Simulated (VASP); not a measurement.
# Nb (P6_3/mmc) in VASP: notebook, part 2 of 2

VASP 6.6.1. The steps go on from the part before.

## 3. Relaxation of cell and atoms, r2SCAN

This run uses another cell than the first one, of 18.53 Å³/atom, 1.093 times its volume.

INCAR

```
SYSTEM = Nb
  PREC = Accurate
  ENCUT = 600
  EDIFF = 1E-7
  ISMEAR = 1
  SIGMA = 0.1
  LREAL = .False.
  LASPH = .True.
  NELM = 80
  ALGO = Normal
  ISIF = 3
  LWAVE = .False.
  LCHARG = .False.
  METAGGA = R2SCAN
  LMIXTAU = .True.
  IBRION = 2
  NSW = 90
  EDIFFG = -0.005
```

KPOINTS

```
Automatic mesh
0
Gamma
  15 15 8
  0 0 0
```

POSCAR

```
Nb                                      
1.0
    2.8588881035      0.0000000000      0.0000000000
   -1.4294440518      2.4758697288     -0.0000000000
    0.0000000000      0.0000000000      5.2362288484
  Nb            
     2
Direct
     0.3333333300000021    0.6666666699999979    0.2500000000000000
     0.6666666699999979    0.3333333300000021    0.7500000000000000
```

Potentials or basis: VASP PAW PBE potentials, release 64 (Nb_sv).

On the command line:

```console
$ cat potpaw_PBE.64/Nb_sv/POTCAR > POTCAR
$ mpirun -np 1 vasp_std > vasp.out
```

OUTCAR:

```text
SYSTEM = Nb
   PREC = Accurate
   ENCUT = 600
   EDIFF = 1E-7
   ISMEAR = 1
   LREAL = .False.
   LASPH = .True.
   NELM = 80
   ISIF = 3
   METAGGA = R2SCAN
   IBRION = 2
   NSW = 90
   EDIFFG = -0.005

 ion  position               nearest neighbor table
   1  0.333  0.667  0.250-
   2  0.667  0.333  0.750-

  LATTYP: Found a hexagonal cell.
 ALAT       =     2.8588881035
 C/A-ratio  =     1.8315613129

  Lattice vectors:

 A1 = (   2.8588881035,   0.0000000000,   0.0000000000)
 A2 = (  -1.4294440518,   2.4758697288,   0.0000000000)
 A3 = (   0.0000000000,   0.0000000000,   5.2362288484)

Analysis of symmetry for initial positions (statically):
=====================================================================
 Subroutine PRICEL returns:
 Original cell was already a primitive cell.

 Routine SETGRP: Setting up the symmetry group for a
 hexagonal supercell.

 Subroutine GETGRP returns: Found 24 space group operations
 (whereof 12 operations were pure point group operations)
 out of a pool of 24 trial point group operations.

The static configuration has the point symmetry D_3d.
 The point group associated with its full space group is D_6h.

Analysis of symmetry for dynamics (positions and initial velocities):
=====================================================================
 Subroutine PRICEL returns:
 Original cell was already a primitive cell.

 Routine SETGRP: Setting up the symmetry group for a
 hexagonal supercell.

 Subroutine GETGRP returns: Found 24 space group operations
 (whereof 12 operations were pure point group operations)
 out of a pool of 24 trial point group operations.

The dynamic configuration has the point symmetry D_3d.
 The point group associated with its full space group is D_6h.

 Subroutine INISYM returns: Found 24 space group operations
 (whereof 12 operations are pure point group operations),
 and found     1 'primitive' translations

----------------------------------------------------------------------------------------

                                     Primitive cell

  volume of cell :      37.0633

  direct lattice vectors                    reciprocal lattice vectors
     2.858888103  0.000000000  0.000000000     0.349786338  0.201949236  0.000000000
    -1.429444052  2.475869729  0.000000000     0.000000000  0.403898472  0.000000000
     0.000000000  0.000000000  5.236228848     0.000000000  0.000000000  0.190977138

  length of vectors
     2.858888103  2.858888108  5.236228848     0.403898472  0.403898472  0.190977138

  position of ions in fractional coordinates (direct lattice)
     0.333333330  0.666666670  0.250000000
     0.666666670  0.333333330  0.750000000

  ion indices of the primitive-cell ions
   primitive index   ion index
                 1           1
                 2           2

[... 100 lines left out ...]
   LEPSILON=     F    determine dielectric tensor
   LRPA    =     F    only Hartree local field effects (RPA)
 conjugate gradient relaxation of ions
 non-spin polarized calculation
 Methfessel and Paxton  Order N= 1 SIGMA  =   0.10
  energy-cutoff  :      600.00
  volume of cell :       37.06
 maximum number of plane-waves:      1258
 NGX is ok and might be reduce to    24
   NGX = 11   NGY = 11   NGZ = 21

--------------------------------------- Ionic step        1  -------------------------------------------

 number of electron      25.9999999 magnetization

 Free energy of the ion-electron system (eV)
  ---------------------------------------------------
  ext. energy  EPLUGINS =         0.00000000
  ---------------------------------------------------
  free energy    TOTEN  =       -49.06729265 eV

  energy without entropy =      -49.06833507  energy(sigma->0) =      -49.06764013

------------------------ aborting loop because EDIFF is reached ----------------------------------------

  FORCE on cell =-STRESS in cart. coord.  units (eV):
  Direction    XX          YY          ZZ          XY          YZ          ZX
  --------------------------------------------------------------------------------------
  -------------------------------------------------------------------------------------
  Total       -0.0018212     -0.0018212      0.0194149      0.0000000      0.0000000      0.0000000
  in kB       -0.0787284     -0.0787284      0.8392721      0.0000000      0.0000000      0.0000000
  external PRESSURE =       0.2272718 kB  Pullay stress =       0.0000000 kB

 VOLUME and BASIS-vectors are now :
 -----------------------------------------------------------------------------
  energy-cutoff  :      600.00
  volume of cell :       37.06
      direct lattice vectors                 reciprocal lattice vectors
     2.858888103  0.000000000  0.000000000     0.349786338  0.201949236  0.000000000
    -1.429444052  2.475869729  0.000000000     0.000000000  0.403898472  0.000000000
     0.000000000  0.000000000  5.236228848     0.000000000  0.000000000  0.190977138

 POSITION                                       TOTAL-FORCE (eV/Angst)
 -----------------------------------------------------------------------------------
     -0.00000      1.65058      1.30906        -0.000000      0.000000      0.000000
      1.42944      0.82529      3.92717         0.000000     -0.000000      0.000000
 -----------------------------------------------------------------------------------
    total drift:                               -0.000010      0.000005     -0.000000

  FREE ENERGIE OF THE ION-ELECTRON SYSTEM (eV)
  ---------------------------------------------------
  free  energy   TOTEN  =       -49.0672926520 eV

  energy  without entropy=      -49.0683350735  energy(sigma->0) =      -49.06764013

--------------------------------------- Ionic step        2  -------------------------------------------

 number of electron      25.9999999 magnetization

 Free energy of the ion-electron system (eV)
  ---------------------------------------------------
  ext. energy  EPLUGINS =         0.00000000
  ---------------------------------------------------
  free energy    TOTEN  =       -49.06729621 eV

  energy without entropy =      -49.06835634  energy(sigma->0) =      -49.06764959

 E-fermi :  11.1341     XC(G=0): -13.4319

 val. band max:       11.1322044477   @ k =   0.0000   0.0000   0.1250
 cond. band min:      11.1424731543   @ k =   0.4667   0.0000   0.0000
 fundamental gap:      0.0102687066
 Fermi energy:        11.1340908147

 k-point     1 :       0.0000    0.0000    0.0000
  band No.  band energies     occupation
      1     -45.4319      2.00000
      2     -45.2940      2.00000
      3     -21.2308      2.00000
      4     -20.2313      2.00000
      5     -19.9899      2.00000
      6     -19.9899      2.00000
[... 457 lines left out ...]
      4     -21.1276      2.00000
      5     -20.6618      2.00000
      6     -20.5902      2.00000
[... 9 lines left out ...]
     16      14.7130      0.00000
     17      14.8364      0.00000

 [... further k-points ...]

------------------------ aborting loop because EDIFF is reached ----------------------------------------

  FORCE on cell =-STRESS in cart. coord.  units (eV):
  Direction    XX          YY          ZZ          XY          YZ          ZX
  --------------------------------------------------------------------------------------
  -------------------------------------------------------------------------------------
  Total       -0.0076513     -0.0076513     -0.0078372      0.0000000      0.0000000      0.0000000
  in kB       -0.3306247     -0.3306247     -0.3386604      0.0000000      0.0000000      0.0000000
  external PRESSURE =      -0.3333033 kB  Pullay stress =       0.0000000 kB

 VOLUME and BASIS-vectors are now :
 -----------------------------------------------------------------------------
  energy-cutoff  :      600.00
  volume of cell :       37.08
      direct lattice vectors                 reciprocal lattice vectors
     2.858762511  0.000000000  0.000000000     0.349801705  0.201958108 -0.000000000
    -1.429381256  2.475760963  0.000000000    -0.000000000  0.403916216 -0.000000000
     0.000000000  0.000000000  5.238681047    -0.000000000 -0.000000000  0.190887743

 POSITION                                       TOTAL-FORCE (eV/Angst)
 -----------------------------------------------------------------------------------
     -0.00000      1.65051      1.30967         0.000000      0.000000     -0.000000
      1.42938      0.82525      3.92901        -0.000000     -0.000000      0.000000
 -----------------------------------------------------------------------------------
    total drift:                               -0.000010      0.000005     -0.000000

  FREE ENERGIE OF THE ION-ELECTRON SYSTEM (eV)
  ---------------------------------------------------
  free  energy   TOTEN  =       -49.0672962083 eV

  energy  without entropy=      -49.0683563440  energy(sigma->0) =      -49.06764959

 reached required accuracy - stopping structural energy minimisation
```

OSZICAR:

```text
N       E                     dE             d eps       ncg     rms          rms(c)
DAV:   1     0.302901107158E+03    0.30290E+03   -0.16878E+04  4590   0.183E+03
DAV:   2    -0.355774512084E+02   -0.33848E+03   -0.33451E+03  5599   0.678E+02
DAV:   3    -0.610390957295E+02   -0.25462E+02   -0.24831E+02  8865   0.135E+02
DAV:   4    -0.625004268682E+02   -0.14613E+01   -0.14444E+01  6136   0.279E+01
[... 25 lines left out ...]
DAV:   5    -0.490672940459E+02    0.26361E-05   -0.45039E-06  5190   0.219E-02    0.178E-03
DAV:   6    -0.490672969800E+02   -0.29341E-05   -0.27998E-06  4925   0.176E-02    0.107E-03
DAV:   7    -0.490672960425E+02    0.93747E-06   -0.65891E-07  6601   0.665E-03    0.134E-03
DAV:   8    -0.490672961599E+02   -0.11740E-06   -0.17438E-08  2678   0.172E-03    0.143E-03
DAV:   9    -0.490672962083E+02   -0.48435E-07   -0.85246E-09  2590   0.139E-03
   2 F= -.49067296E+02 E0= -.49067650E+02  d E =-.355639E-05
```

CONTCAR:

```text
Nb
   1.00000000000000
     2.8587625113433108    0.0000000000000026    0.0000000000000000
    -1.4293812557216512    2.4757609628011847    0.0000000000000000
     0.0000000000000000    0.0000000000000000    5.2386810468324922
  Nb
     2
Direct
     0.3333333300000021    0.6666666699999979    0.2500000000000000
     0.6666666699999979    0.3333333300000021    0.7500000000000000

  0.00000000E+00  0.00000000E+00  0.00000000E+00
  0.00000000E+00  0.00000000E+00  0.00000000E+00
```

It took 5.7 min on 1 thread of Intel Xeon 6975P-C (Granite Rapids), shared host; peak memory 0.23 GiB.

What came out:

* Free energy: -49.0673 eV
* Relaxed volume: 18.54 Å³/atom
* Relaxed cell: a = 2.859 Å, b = 2.859 Å, c = 5.239 Å, α = 90.00°, β = 90.00°, γ = 120.00°
* Space group after relaxing (to 0.05 Å): P6_3/mmc (No. 194)
* Energy gained by relaxing: 0.0 meV/atom
* Ionic steps: 2
* Pressure after relaxing: 0.0 GPa
* Band gap on the k mesh: none (metal or under the smearing width)

Final structure:
```cif
data_structure
_symmetry_space_group_name_H-M 'P 1'
_symmetry_Int_Tables_number 1
_cell_length_a 2.8588
_cell_length_b 2.8588
_cell_length_c 5.2387
_cell_angle_alpha 90.000
_cell_angle_beta 90.000
_cell_angle_gamma 120.000
_cell_volume 37.08
loop_
_atom_site_label
_atom_site_type_symbol
_atom_site_fract_x
_atom_site_fract_y
_atom_site_fract_z
_atom_site_occupancy
Nb1 Nb 0.33333 0.66667 0.25000 1
Nb2 Nb 0.66667 0.33333 0.75000 1
```

Levels at points of the mesh, in eV from the Fermi level:
| k point | band 11 | band 12 | band 13 | band 14 | band 15 | band 16 |
| --- | --- | --- | --- | --- | --- | --- |
| (0.00, 0.00, 0.00) | -1.07 | 0.25 | 0.39 | 0.39 | 0.85 | 0.85 |
| (0.00, 0.00, 0.50) | -1.40 | -1.40 | 0.46 | 0.46 | 0.46 | 0.46 |

Caveat: the PAW data sets were made with another functional, which shifts forces and pressure a little.
